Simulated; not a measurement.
**LaBi₂Au: reading a single point**

```xyz
8
Lattice="4.6448 -0.0189 -0.0213 -0.0189 4.6006 0.0570 -0.0459 0.1225 9.6274" Properties=species:S:1:pos:R:3 pbc="T T T"
Bi    1.1640    1.2462    8.0150
Bi    3.5495    3.5121    1.7298
La    3.4446    3.5592    7.3731
La    1.1036    1.2016    2.2475
Bi    3.4256    1.1936    4.6334
Bi    1.1352    3.5089    4.8768
Au    3.3778    1.1379    0.1434
Au    0.9768    3.6756    9.6121
```

Method: r2SCAN, no spin polarisation; PAW, plane waves to 500 eV, 4×4×2 (shifted by 0.5, 0.5, 0 steps) mesh, fermi-dirac occupations (width 0.1 eV), atoms fixed.

**Question.** Where is the largest force?

**Answer.** The largest is on Bi1: 1.84 eV/Å, components (-0.35, 0.97, -1.52). It makes 154° with the line to a nearest neighbour, Au8 at 2.67 Å, pointing away from it.

**Question.** Metal or insulator?

**Answer.** It is a metal, with about 2.5 states/eV a cell as the mean within 0.25 eV of the Fermi level, mostly Bi p (53 %) and La d (22 %).

**Question.** Describe some of the short contacts.

**Answer.** Bi–Au at 2.67 Å: least valence density 0.46 e/Å³ and ELF 0.32 there. La–Au at 3.10 Å: least valence density 0.22 e/Å³ and ELF 0.18 there. La–Bi at 3.20 Å: least valence density 0.20 e/Å³ and ELF 0.20 there. Both are smooth PAW fields, read partly inside the augmentation spheres.

**Question.** Is it stable against the elements?

**Answer.** -0.61 eV an atom against the elements' usual phases (free molecules for gases, crystals otherwise, with no correction for O₂ or N₂), so it is bound against them; other compounds may still compete. Relaxing would lower it.

**Question.** What does the stress say?

**Answer.** The pressure is 9.8 GPa (compression positive), so with the atoms held at these fractions the cell would first expand; the forces are large, so a full relaxation may end otherwise. The principal stresses 7.2, 9.7, 12.5 GPa differ, so its shape would change too.

Origin: a known structure type with other elements, at an estimated volume, so it need not be a known compound. Caveats: the k mesh is coarse if the cell is a metal; atoms or cell far from equilibrium; f levels without a U or exact exchange are poorly placed.

Timing: the run behind this (8 atoms in its input) took 57 s of wall time on one thread (processor not recorded). The program was a development build.
